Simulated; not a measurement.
# CaSnO₃ (perovskite structure)

The computed numbers are results of PBE, scalar-relativistic (no spin polarisation) in a plane-wave PAW code at 420 eV, Γ-centred 8×8×8 mesh, 0.05 eV Gaussian smearing. The datasets are the program's generated set soft_2.

```
Ca Sn O
1.0
     4.06232    0.00000    0.00000
     0.00000    4.06232    0.00000
     0.00000    0.00000    4.06232
Ca Sn O
1 1 3
Direct
  0.00000 0.00000 0.00000
  0.50000 0.50000 0.50000
  0.00000 0.50000 0.50000
  0.50000 0.50000 0.00000
  0.50000 0.00000 0.50000
```

The compound is reported in the structure type of the start. The ideal cubic cell shuts out tilts of the octahedra, which such structures often take.

The geometry was relaxed with PBE and stays fixed; the gap of the first row includes a band path, the others are on their meshes. A negative pressure means that the level wants a smaller cell.

| level | k-mesh | gap (eV) | P (GPa) | rough cost (core-min) |
| --- | --- | --- | --- | --- |
| PBE | 8×8×8 | 1.40 | 0.0 | – |

Task: What do the gap and the pressure become under LDA (8×8×8)?

Result: Gap 1.23 eV, pressure -9.4 GPa; cost roughly 5 core-seconds.

Task: Give the gap and the pressure for PBE with spin–orbit coupling (8×8×8).

Result: Gap 1.40 eV, pressure 0.0 GPa; cost of the order of 40 core-seconds.

Task: And under r²SCAN (8×8×8, 500 eV): gap, pressure?

Result: Gap 2.14 eV, pressure -5.4 GPa; cost roughly 12 core-seconds.

Task: Give the gap and the pressure for HSE06 (4×4×4).

Result: Gap 3.06 eV, pressure -5.9 GPa; cost of the order of 30 core-seconds.

Task: Give the gap and the pressure for PBEsol (8×8×8).

Result: Gap 1.30 eV, pressure -4.8 GPa; cost about 5 core-seconds.

**Reading the ladder.**

To first order a pressure P at this geometry moves the equilibrium volume by ΔV/V ≈ P/B0, with B0 = 149 GPa from PBE's equation of state: r²SCAN −5.42/149.0 = −3.6 %, about 12.9 Å³/atom; PBEsol −4.82/149.0 = −3.2 %, about 13.0 Å³/atom; LDA −9.43/149.0 = −6.3 %, about 12.6 Å³/atom; HSE06 −5.88/149.0 = −3.9 %, about 12.9 Å³/atom (from 13.41). These are estimates, not relaxations, and those over 6 % overshoot where the cell shrinks, since it stiffens.

The pressures rise from LDA over PBEsol to PBE. The gradient terms favour an uneven density and so weaken the binding; PBEsol's are smaller than PBE's, and LDA has none.

Spin–orbit coupling leaves the gap on the mesh nearly as it is, so the states at the edges carry little orbital momentum on heavy atoms, or both edges shift alike.

HSE06 widens the gap from 1.40 to 3.06 eV (meshes differ): its quarter of short-range exact exchange removes part of the self-interaction that holds occupied states too high in PBE.

Semilocal functionals underestimate band gaps, commonly by a third or more.

The hybrid's mesh is coarser. The hybrid's pressure is less tightly converged. Pressures are a third of the stress tensor's trace; costs are rough, on shared cores (Arm Neoverse V1).
